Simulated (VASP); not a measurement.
# YSb in VASP: relaxing the cell with several functionals

Cell and atoms of YSb (zincblende) are relaxed with PBEsol and LDA. The results are then set beside those of the unnamed code from the same starts. This is a trial cell built on a prototype, not taken from a measured structure, and it needn't be the compound's ground state.

Program: VASP 6.6.1. PAW datasets, plane waves, zero pressure. All values are calculated for a non-magnetic cell, which may be hypothetical.

**1. The structure to begin with**

The cell comes from an earlier relaxation with PBE in another program.

It is cubic, F-43m (No. 216); conventional cell a = 6.953 Å, 42.02 Å³ an atom. Y has 4 Sb at 3.01 Å; Sb has 4 Y at 3.01 Å.

Coordinates:

```
CELL_PARAMETERS angstrom
0.00000 3.47657 3.47657
3.47657 0.00000 3.47657
3.47657 3.47657 0.00000
ATOMIC_POSITIONS crystal
Y 0.00000 0.00000 0.00000
Sb 0.25000 0.25000 0.25000
```

**2. PBEsol: cell and atoms**

The input, INCAR:

```
ENCUT = 600.000000
SIGMA = 0.020000
EDIFF = 1.00e-07
EDIFFG = -5.00e-03
GGA = PS
PREC = Accurate
IBRION = 2
ISIF = 3
ISMEAR = -1
NBANDS = 15
NELM = 120
NSW = 40
LASPH = .TRUE.
LCHARG = .FALSE.
LWAVE = .FALSE.
LREAL = .FALSE.
```

The input, KPOINTS:

```
KPOINTS created by Atomic Simulation Environment
0
Gamma
6 6 6
0 0 0
```

The input, POSCAR:

```
Y  Sb
 1.0000000000000000
     0.0000000000000000    3.4765685986785990    3.4765685986785990
     3.4765685986785990   -0.0000000000000000    3.4765685986785990
     3.4765685986785990    3.4765685986785990    0.0000000000000000
 Y   Sb
   1   1
Cartesian
 -0.0000000000000000  0.0000000000000000  0.0000000000000000
  1.7382842993392995  1.7382842993392995  1.7382842993392995
```

Potentials: the recommended PBE PAW datasets, 16 valence electrons in the neutral cell.

Launch:

```sh
mpirun -np 1 vasp_std
```

The first run moved the cell so far that it was started again from its end, on a fresh basis. The second run's POSCAR:

```
Y  Sb
 1.0000000000000000
    -0.0000000000000000    3.4318169140751729    3.4318169140751729
     3.4318169140751729   -0.0000000000000000    3.4318169140751729
     3.4318169140751729    3.4318169140751729    0.0000000000000000
 Y   Sb
   1   1
Cartesian
  0.0000000000000000  0.0000000000000000  0.0000000000000000
  1.7159084570375864  1.7159084570375864  1.7159084570375864
```

The files below are the second run's.

Printed to the terminal (iteration lines stand in OSZICAR):

```text
POSCAR found type information on POSCAR Y Sb
 POSCAR found :  2 types and       2 ions
 -----------------------------------------------------------------------------
|                                                                             |
|                                                                             |
|     You enforced a specific xc type in the INCAR file but a different       |
|     I HOPE YOU KNOW WHAT YOU ARE DOING!                                     |
|                                                                             |
 -----------------------------------------------------------------------------

 LDA part: xc-table for (Slater+PW92), standard interpolation
 POSCAR, INCAR and KPOINTS ok, starting setup
 FFT: planning ... GRIDC
 FFT: planning ... GRID_SOFT
 FFT: planning ... GRID
 WAVECAR not read
 WARNING: random wavefunctions but no delay for mixing, default for NELMDL
 entering main loop
 curvature:   0.00 expect dE= 0.000E+00 dE for cont linesearch  0.000E+00
 search vector abs. value=  0.200E-06
 reached required accuracy - stopping structural energy minimisation
```

OSZICAR:

```text
N       E                     dE             d eps       ncg     rms          rms(c)
DAV:   1     0.608971496494E+02    0.60897E+02   -0.73983E+03   480   0.102E+03
DAV:   2    -0.947961223629E+01   -0.70377E+02   -0.65894E+02   627   0.196E+02
DAV:   3    -0.134385661856E+02   -0.39590E+01   -0.39074E+01   735   0.366E+01
DAV:   4    -0.136295873650E+02   -0.19102E+00   -0.19072E+00   622   0.745E+00
DAV:   5    -0.136325216711E+02   -0.29343E-02   -0.29340E-02   761   0.915E-01    0.230E+01
DAV:   6    -0.125688763062E+02    0.10636E+01   -0.15186E+00   557   0.603E+00    0.171E+01
DAV:   7    -0.125178646101E+02    0.51012E-01   -0.92412E-01   657   0.475E+00    0.449E+00
DAV:   8    -0.124929042478E+02    0.24960E-01   -0.29367E-01   543   0.296E+00    0.699E-01
DAV:   9    -0.124876122532E+02    0.52920E-02   -0.15266E-02   543   0.818E-01    0.261E-01
DAV:  10    -0.124871005512E+02    0.51170E-03   -0.37250E-03   614   0.330E-01    0.240E-01
DAV:  11    -0.124871037810E+02   -0.32298E-05   -0.36593E-04   508   0.161E-01    0.113E-01
DAV:  12    -0.124870937057E+02    0.10075E-04   -0.20322E-05   710   0.308E-02    0.342E-02
DAV:  13    -0.124870900421E+02    0.36636E-05   -0.42369E-05   601   0.372E-02    0.138E-02
DAV:  14    -0.124870897328E+02    0.30922E-06   -0.45491E-06   592   0.126E-02    0.131E-02
DAV:  15    -0.124870888761E+02    0.85677E-06   -0.18402E-06   536   0.831E-03    0.232E-03
DAV:  16    -0.124870889262E+02   -0.50145E-07   -0.14455E-07   537   0.254E-03
   1 F= -.12487089E+02 E0= -.12487089E+02  d E =-.124871E+02
```

Parts of OUTCAR:

```text
k-points           NKPTS =     16   k-points in BZ     NKDIM =     16   number of bands    NBANDS=     15

   NELECT =      16.0000    total number of electrons

   dimension x,y,z NGX =    40 NGY =   40 NGZ =   40
   dimension x,y,z NGXF=    80 NGYF=   80 NGZF=   80

  energy-cutoff  :      600.00
  volume of cell :       80.84
      direct lattice vectors                 reciprocal lattice vectors
     0.000000000  3.431816914  3.431816914    -0.145695418  0.145695418  0.145695418
     3.431816914  0.000000000  3.431816914     0.145695418 -0.145695418  0.145695418
     3.431816914  3.431816914  0.000000000     0.145695418  0.145695418 -0.145695418

 k-points in reciprocal lattice and weights: KPOINTS created by Atomic Simulation Env
   0.00000000  0.00000000  0.00000000       0.005
   0.16666667  0.00000000  0.00000000       0.037
   0.33333333  0.00000000  0.00000000       0.037
   0.50000000  0.00000000  0.00000000       0.019
   0.16666667  0.16666667  0.00000000       0.028
   0.33333333  0.16666667  0.00000000       0.111
   0.50000000  0.16666667  0.00000000       0.111
  -0.33333333  0.16666667  0.00000000       0.111
[... 8 more k-points ...]

 E-fermi :   2.2994

 k-point     1 :       0.0000    0.0000    0.0000
  band No.  band energies     occupation
      1     -40.4719      2.00000
      2     -20.4633      2.00000
      3     -20.4633      2.00000
      4     -20.4633      2.00000
      5      -6.2681      2.00000
      6       1.1812      2.00000
      7       1.1812      2.00000
      8       1.1812      2.00000
      9       4.5010      0.00000
     10       4.5010      0.00000
     11       4.5465      0.00000
     12       8.0220      0.00000
     13       8.0220      0.00000
     14       8.0220      0.00000
     15       9.0437      0.00000

 k-point     2 :       0.1667    0.0000    0.0000
  band No.  band energies     occupation
      1     -40.4715      2.00000
      2     -20.4731      2.00000
      3     -20.4647      2.00000
      4     -20.4647      2.00000
      5      -6.1309      2.00000
      6       0.7443      2.00000
      7       1.2540      2.00000
      8       1.2540      2.00000
      9       4.4050      0.00000
     10       4.4050      0.00000
     11       5.3331      0.00000
     12       6.9306      0.00000
     13       7.8497      0.00000
     14       7.8497      0.00000
     15       8.5118      0.00000

 k-point     3 :       0.3333    0.0000    0.0000
  band No.  band energies     occupation
      1     -40.4708      2.00000
      2     -20.4926      2.00000
      3     -20.4676      2.00000
      4     -20.4676      2.00000
      5      -5.8375      2.00000
      6       0.1764      2.00000
      7       1.3745      2.00000
      8       1.3745      2.00000
      9       4.4768      0.00000
     10       4.4768      0.00000
     11       5.1984      0.00000
     12       6.3747      0.00000
     13       6.8753      0.00000
     14       6.8753      0.00000
     15       8.8647      0.00000

 k-point     4 :       0.5000    0.0000    0.0000
  band No.  band energies     occupation
      1     -40.4704      2.00000
      2     -20.5023      2.00000
      3     -20.4690      2.00000
      4     -20.4690      2.00000
      5      -5.6798      2.00000
      6      -0.0272      2.00000
      7       1.4176      2.00000
      8       1.4176      2.00000
      9       4.5413      0.00000
     10       4.7526      0.00000
     11       4.7526      0.00000
     12       6.1726      0.00000
     13       6.1726      0.00000
     14       6.4007      0.00000
     15      10.1513      0.00000

[... the tables of k-points 5 to 16 left out ...]

  Total        0.0016636      0.0016636      0.0016636      0.0000000      0.0000000     -0.0000000
  in kB        0.0329724      0.0329724      0.0329724      0.0000000      0.0000000     -0.0000000
  external PRESSURE =       0.0329724 kB  Pullay stress =       0.0000000 kB

 POSITION                                       TOTAL-FORCE (eV/Angst)
 -----------------------------------------------------------------------------------
      0.00000      0.00000      0.00000        -0.000000     -0.000000     -0.000000
      1.71591      1.71591      1.71591         0.000000      0.000000      0.000000
 -----------------------------------------------------------------------------------
    total drift:                               -0.000000     -0.000000      0.000000

  FREE ENERGIE OF THE ION-ELECTRON SYSTEM (eV)
  ---------------------------------------------------
  free  energy   TOTEN  =       -12.4870889262 eV

  energy  without entropy=      -12.4870889262  energy(sigma->0) =      -12.48708893
```

CONTCAR

```
Y  Sb
   1.00000000000000
     0.0000000000000000    3.4318169140751729    3.4318169140751729
     3.4318169140751729    0.0000000000000000    3.4318169140751729
     3.4318169140751729    3.4318169140751729    0.0000000000000000
  Y               Sb
     1     1
Direct
     0.0000000000000000    0.0000000000000000    0.0000000000000000
     0.2500000000000000    0.2500000000000000    0.2500000000000000

  0.00000000E+00  0.00000000E+00  0.00000000E+00
  0.00000000E+00  0.00000000E+00  0.00000000E+00
```

Hardware: 1 MPI rank of Intel Xeon Platinum 8488C, shared host.

|  | before | after | change |
| --- | --- | --- | --- |
| a (Å) | 6.953 | 6.864 | -1.29 % |
| volume (Å³/atom) | 42.020 | 40.418 | -3.81 % |
| shortest distance (Å) | 3.011 | 2.972 | -1.29 % |
| space group | F-43m | F-43m | same |

**3. Relaxing with LDA**

INCAR, as its differences from that of step 2:

```diff
@@ -4,3 +4,3 @@
 EDIFFG = -5.00e-03
-GGA = PS
+GGA = CA
 PREC = Accurate
```

KPOINTS is that of step 2.

POSCAR is that of step 2.

Potentials: the recommended LDA PAW datasets, 16 valence electrons in the neutral cell.

Launch:

```sh
mpirun -np 1 vasp_std
```

The first run moved the cell so far that it was started again from its end, on a fresh basis. The second run's POSCAR:

```
Y  Sb
 1.0000000000000000
    -0.0000000000000000    3.3993066082855163    3.3993066082855163
     3.3993066082855163    0.0000000000000000    3.3993066082855163
     3.3993066082855163    3.3993066082855163    0.0000000000000000
 Y   Sb
   1   1
Cartesian
  0.0000000000000000  0.0000000000000000  0.0000000000000000
  1.6996533041427582  1.6996533041427582  1.6996533041427582
```

The files below are the second run's.

Printed to the terminal (iteration lines stand in OSZICAR):

```text
POSCAR found type information on POSCAR Y Sb
 POSCAR found :  2 types and       2 ions
 LDA part: xc-table for (Slater(with rela. corr.)+CA(PZ))
 , standard interpolation
 POSCAR, INCAR and KPOINTS ok, starting setup
 FFT: planning ... GRIDC
 FFT: planning ... GRID_SOFT
 FFT: planning ... GRID
 WAVECAR not read
 WARNING: random wavefunctions but no delay for mixing, default for NELMDL
 entering main loop
 curvature:   0.00 expect dE= 0.000E+00 dE for cont linesearch  0.000E+00
 search vector abs. value=  0.393E-08
 reached required accuracy - stopping structural energy minimisation
```

OSZICAR:

```text
N       E                     dE             d eps       ncg     rms          rms(c)
DAV:   1     0.564721804530E+02    0.56472E+02   -0.72062E+03   480   0.103E+03
DAV:   2    -0.100158292519E+02   -0.66488E+02   -0.61355E+02   613   0.191E+02
DAV:   3    -0.138282288881E+02   -0.38124E+01   -0.37410E+01   725   0.354E+01
DAV:   4    -0.140349248056E+02   -0.20670E+00   -0.20660E+00   638   0.764E+00
DAV:   5    -0.140376127777E+02   -0.26880E-02   -0.26879E-02   710   0.904E-01    0.243E+01
DAV:   6    -0.129698330215E+02    0.10678E+01   -0.15171E+00   557   0.604E+00    0.177E+01
DAV:   7    -0.129119651799E+02    0.57868E-01   -0.87100E-01   643   0.457E+00    0.416E+00
DAV:   8    -0.128827508659E+02    0.29214E-01   -0.28941E-01   557   0.294E+00    0.764E-01
DAV:   9    -0.128784605291E+02    0.42903E-02   -0.13360E-02   543   0.781E-01    0.293E-01
DAV:  10    -0.128777506563E+02    0.70987E-03   -0.32332E-03   606   0.310E-01    0.229E-01
DAV:  11    -0.128776980314E+02    0.52625E-04   -0.33955E-04   516   0.153E-01    0.131E-01
DAV:  12    -0.128776867651E+02    0.11266E-04   -0.16363E-05   664   0.301E-02    0.410E-02
DAV:  13    -0.128776818221E+02    0.49429E-05   -0.43276E-05   617   0.360E-02    0.151E-02
DAV:  14    -0.128776820032E+02   -0.18106E-06   -0.39139E-06   564   0.118E-02    0.126E-02
DAV:  15    -0.128776814777E+02    0.52553E-06   -0.21210E-06   543   0.939E-03    0.964E-04
DAV:  16    -0.128776814813E+02   -0.36059E-08   -0.15927E-07   450   0.294E-03
   1 F= -.12877681E+02 E0= -.12877681E+02  d E =-.128777E+02
```

From OUTCAR:

```text
k-points           NKPTS =     16   k-points in BZ     NKDIM =     16   number of bands    NBANDS=     15

   NELECT =      16.0000    total number of electrons

   dimension x,y,z NGX =    40 NGY =   40 NGZ =   40
   dimension x,y,z NGXF=    80 NGYF=   80 NGZF=   80

  energy-cutoff  :      600.00
  volume of cell :       78.56
      direct lattice vectors                 reciprocal lattice vectors
     0.000000000  3.399306608  3.399306608    -0.147088821  0.147088821  0.147088821
     3.399306608  0.000000000  3.399306608     0.147088821 -0.147088821  0.147088821
     3.399306608  3.399306608  0.000000000     0.147088821  0.147088821 -0.147088821

 k-points in reciprocal lattice and weights: KPOINTS created by Atomic Simulation Env
   0.00000000  0.00000000  0.00000000       0.005
   0.16666667  0.00000000  0.00000000       0.037
   0.33333333  0.00000000  0.00000000       0.037
   0.50000000  0.00000000  0.00000000       0.019
   0.16666667  0.16666667  0.00000000       0.028
   0.33333333  0.16666667  0.00000000       0.111
   0.50000000  0.16666667  0.00000000       0.111
  -0.33333333  0.16666667  0.00000000       0.111
[... 8 more k-points ...]

 E-fermi :   2.4535

 k-point     1 :       0.0000    0.0000    0.0000
  band No.  band energies     occupation
      1     -40.1103      2.00000
      2     -20.2150      2.00000
      3     -20.2150      2.00000
      4     -20.2150      2.00000
      5      -6.2467      2.00000
      6       1.2602      2.00000
      7       1.2602      2.00000
      8       1.2602      2.00000
      9       4.5976      0.00000
     10       4.5976      0.00000
     11       4.7259      0.00000
     12       8.2351      0.00000
     13       8.2351      0.00000
     14       8.2351      0.00000
     15       9.2909      0.00000

 k-point     2 :       0.1667    0.0000    0.0000
  band No.  band energies     occupation
      1     -40.1098      2.00000
      2     -20.2266      2.00000
      3     -20.2167      2.00000
      4     -20.2167      2.00000
      5      -6.1022      2.00000
      6       0.8209      2.00000
      7       1.3376      2.00000
      8       1.3376      2.00000
      9       4.4992      0.00000
     10       4.4992      0.00000
     11       5.5287      0.00000
     12       7.1320      0.00000
     13       8.0747      0.00000
     14       8.0747      0.00000
     15       8.7194      0.00000

 k-point     3 :       0.3333    0.0000    0.0000
  band No.  band energies     occupation
      1     -40.1089      2.00000
      2     -20.2496      2.00000
      3     -20.2200      2.00000
      4     -20.2200      2.00000
      5      -5.7935      2.00000
      6       0.2548      2.00000
      7       1.4651      2.00000
      8       1.4651      2.00000
      9       4.5775      0.00000
     10       4.5775      0.00000
     11       5.3532      0.00000
     12       6.5678      0.00000
     13       7.0671      0.00000
     14       7.0671      0.00000
     15       9.1055      0.00000

 k-point     4 :       0.5000    0.0000    0.0000
  band No.  band energies     occupation
      1     -40.1085      2.00000
      2     -20.2611      2.00000
      3     -20.2217      2.00000
      4     -20.2217      2.00000
      5      -5.6277      2.00000
      6       0.0560      2.00000
      7       1.5099      2.00000
      8       1.5099      2.00000
      9       4.6672      0.00000
     10       4.8683      0.00000
     11       4.8683      0.00000
     12       6.3357      0.00000
     13       6.3357      0.00000
     14       6.5825      0.00000
     15      10.4868      0.00000

[... the tables of k-points 5 to 16 left out ...]

  Total        0.0002300      0.0002300      0.0002300      0.0000000      0.0000000      0.0000000
  in kB        0.0046915      0.0046915      0.0046915      0.0000000      0.0000000      0.0000000
  external PRESSURE =       0.0046915 kB  Pullay stress =       0.0000000 kB

 POSITION                                       TOTAL-FORCE (eV/Angst)
 -----------------------------------------------------------------------------------
      0.00000      0.00000      0.00000        -0.000000     -0.000000     -0.000000
      1.69965      1.69965      1.69965         0.000000      0.000000      0.000000
 -----------------------------------------------------------------------------------
    total drift:                               -0.000000     -0.000000      0.000000

  FREE ENERGIE OF THE ION-ELECTRON SYSTEM (eV)
  ---------------------------------------------------
  free  energy   TOTEN  =       -12.8776814813 eV

  energy  without entropy=      -12.8776814813  energy(sigma->0) =      -12.87768148
```

CONTCAR

```
Y  Sb
   1.00000000000000
     0.0000000000000000    3.3993066082855163    3.3993066082855163
     3.3993066082855163    0.0000000000000000    3.3993066082855163
     3.3993066082855163    3.3993066082855163    0.0000000000000000
  Y               Sb
     1     1
Direct
     0.0000000000000000    0.0000000000000000    0.0000000000000000
     0.2500000000000000    0.2500000000000000    0.2500000000000000

  0.00000000E+00  0.00000000E+00  0.00000000E+00
  0.00000000E+00  0.00000000E+00  0.00000000E+00
```

Hardware: 1 MPI rank of Intel Xeon Platinum 8488C, shared host.

|  | before | after | change |
| --- | --- | --- | --- |
| a (Å) | 6.953 | 6.799 | -2.22 % |
| volume (Å³/atom) | 42.020 | 39.280 | -6.52 % |
| shortest distance (Å) | 3.011 | 2.944 | -2.22 % |
| space group | F-43m | F-43m | same |

**4. What came out**

| level | a (Å) | volume (Å³/atom) | space group | unnamed code: volume (Å³/atom) |
| --- | --- | --- | --- | --- |
| PBEsol | 6.864 | 40.418 | F-43m | 40.381 |
| LDA | 6.799 | 39.280 | F-43m | 39.170 |

The PBEsol run changed the volume by -3.8 % from its own start of 42.02 Å³/atom. LDA gives the smallest cell and PBEsol the largest, 2.9 % apart in volume. The two programs differ by at most 0.28 % in volume, much less than the spread of the functionals. The two codes have different PAW datasets and cutoffs. VASP's cell holds 16 valence electrons and the unnamed code's 26. LDA means the Perdew–Zunger form in VASP and the Perdew–Wang form in the unnamed code.

Wall times with 2 atoms in the input: LDA relaxation, 26 s; PBEsol relaxation, 33 s. They ran on one MPI rank of Intel Xeon Platinum 8488C. Each time covers all that its run computed. The machines were shared, so the times are rough.
